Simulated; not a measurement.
The calculation used an electronic-structure code, DFT PBE, scalar-relativistic, plane waves, PAW. Cutoff 420 eV, Γ-centred meshes of about 0.25 Å⁻¹ or finer for metals and 0.3 Å⁻¹ for insulators (2π included), Gaussian smearing. No spin polarisation.

Relaxed structures of Si4Se3, with energies over the first row. Coordination counts Se atoms around Si (those within 1.25 times the shortest such distance or 1.15 times the sum of covalent radii, 1.27 where that leaves under three; a plus sign parts nearer from farther groups; the shortest distance is added where it exceeds 1.18 times the sum of covalent radii; a slash parts the counts of unlike sites).

```json
{"#": "1", "form": "R-3m", "sites": "Si 6c, 6c; Se 6c, 3a", "V (Å³/atom)": "21.9", "coordination": "Si 3+3 from 3.8 Å/6", "ΔE (meV/atom)": "0"}
{"#": "2", "form": "I4mm", "sites": "Si 8d; Se 4b, 2a", "V (Å³/atom)": "27.1", "coordination": "Si 2+1", "ΔE (meV/atom)": "103"}
```

A further structure, relaxed alike:

```xyz
14
Lattice="3.6817 0.0000 0.0000 0.0000 3.8192 0.0000 0.0000 0.0000 27.2201" Properties=species:S:1:pos:R:3 pbc="T T T"
Si    1.8409    1.9096   22.0109
Si    1.8409    0.0000   20.6669
Si    0.0000    1.9096    4.5610
Si    1.8409    0.0000    1.7926
Si    1.8409    1.9096    3.1517
Si    0.0000    1.9096   11.2575
Si    1.8409    0.0000   14.0257
Si    0.0000    0.0000   12.6174
Se    0.0000    1.9096   23.4607
Se    0.0000    0.0000   19.2179
Se    0.0000    0.0000    5.9733
Se    0.0000    0.0000    0.3346
Se    1.8409    1.9096    9.8015
Se    1.8409    1.9096   15.4395
```

Task: Place it among the others.

Result: It is the lowest, 236 meV/atom below row 1, with space group Pmm2 (No. 25) and 27.3 Å³/atom. Counting Se atoms around Si, this cell has Si 2/8 from 3.9 Å and row 1 has Si 3+3 from 3.8 Å/6. This cell and row 1 both hold Si–Si nets. Si on its first site has 2 Si at 2.34 Å and 2 Se at 2.34 Å; around Si on its second site lie 2 Si at 2.34 Å and 2 Se at 2.34 Å; Si on its third site has 2 Si at 2.32 Å and 2 Se at 2.38 Å; Se on its first site is surrounded by 2 Si at 2.34 Å; 10 more sites not described.

Weakly bound directions are ill-defined at this level, which has no dispersion term (Pmm2, R-3m), and this can change margins and order among such cells. Cells relaxed within their symmetry can be saddle points. Some types were kept out of the candidates beforehand, so the set may lack a known form.

Cost: 3 of the runs behind this (PBE cell relaxation; inputs of 7 to 14 atoms) took 4.5 to 36 min of wall time each, on one thread of Intel Xeon at 2.5 GHz (Skylake/Cascade Lake). Launch command: `dft run input.yaml --threads 1 --pin off --max-ram 2560MiB --backend cpu --events-out ev --progress --plain --runs-dir out`. The hosts were shared with other jobs. The program was a development build.
